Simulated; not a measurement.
Method: DFT PBE, scalar-relativistic, plane waves, PAW. Settings: cutoff 420 eV, Γ-centred meshes spaced at most about 0.3 Å⁻¹, and about 0.25 Å⁻¹ or finer for metals (2π included), Gaussian smearing. No spin polarisation.

All energies are static (0 K, no zero-point motion).

Two forms of SiGe3Pt were relaxed alike.

A.

```xyz
10
Lattice="4.1303 0.0000 0.0000 -2.0651 3.5769 0.0000 0.0000 0.0000 14.6704" Properties=species:S:1:pos:R:3 pbc="T T T"
Si    0.0000    0.0000    7.3352
Si    0.0000    0.0000    0.0000
Ge    0.0000    2.3846    6.1863
Ge    2.0651    1.1923   13.5215
Ge    2.0651    1.1923    8.4841
Ge    0.0000    2.3846    1.1489
Ge    0.0000    0.0000    3.6676
Ge    0.0000    0.0000   11.0028
Pt    2.0651    1.1923   11.0028
Pt    0.0000    2.3846    3.6676
```

B.

```xyz
15
Lattice="6.4098 0.0000 0.0000 -3.2049 5.5511 0.0000 0.0000 0.0000 7.9144" Properties=species:S:1:pos:R:3 pbc="T T T"
Si    0.1337    0.2316    0.0000
Si    6.1424    0.0000    2.6381
Si   -3.0712    5.3195    5.2762
Ge    3.9995    0.0000    6.5953
Ge   -0.7655    4.4343    4.9417
Ge    2.4394    1.1168    0.3345
Ge   -1.9997    3.4637    1.3191
Ge    4.2229    1.5542    2.9726
Ge   -0.2525    2.6710    7.5799
Ge    1.2052    2.0874    3.9572
Ge    2.9524    2.8801    5.6107
Ge    1.0180    3.9969    2.3036
Pt    2.1004    3.6380    0.0000
Pt    2.2090    0.0000    2.6381
Pt   -1.1045    1.9131    5.2762
```

Question: Which would you expect to be lower, and how large is the difference?

Answer: B is lower, by 148 meV/atom. A has space group P6_3/mmc (No. 194), 21.7 Å³/atom and no gap on its mesh; B has space group P3_121 (No. 152), 18.8 Å³/atom and no gap. The shortest distance is 2.38 Å (Ge–Pt) in A and 2.48 Å (Si–Pt) in B. B holds Ge–Ge units of three or more atoms (shortest 2.53 Å); in A the shortest Ge–Ge distance is 3.31 Å. The denser one is the lower, and pressure would at first widen the difference. In A, Si has 6 Ge at 2.65 Å; Ge on a site of symmetry 3m is surrounded by 1 Pt at 2.52 Å and 3 Si at 2.65 Å; around Pt lie 5 Ge at 2.38–2.52 Å; 1 more site not described. In B, Si is surrounded by 1 Pt at 2.48 Å, 2 Ge at 2.49 Å, 2 Si at 2.68 Å and 2 Ge at 2.88 Å; Ge on a site of symmetry 2 has 2 Ge at 2.53 Å, 2 Pt at 2.67 Å and 2 Si at 2.88 Å; Pt is surrounded by 1 Si at 2.48 Å and 6 Ge at 2.57–2.67 Å; 1 more site not described. Both come from invented guesses. The lowest form computed isn't among them: it has space group P3m1 (No. 156), 21.8 Å³/atom and lies 9 meV/atom below the best shown.

Spin–orbit coupling, which can matter for Pt, is left out. Cells relaxed within their symmetry can be saddle points. Some structure types and database cells were kept out of the candidates from the start, so a known form may be missing.
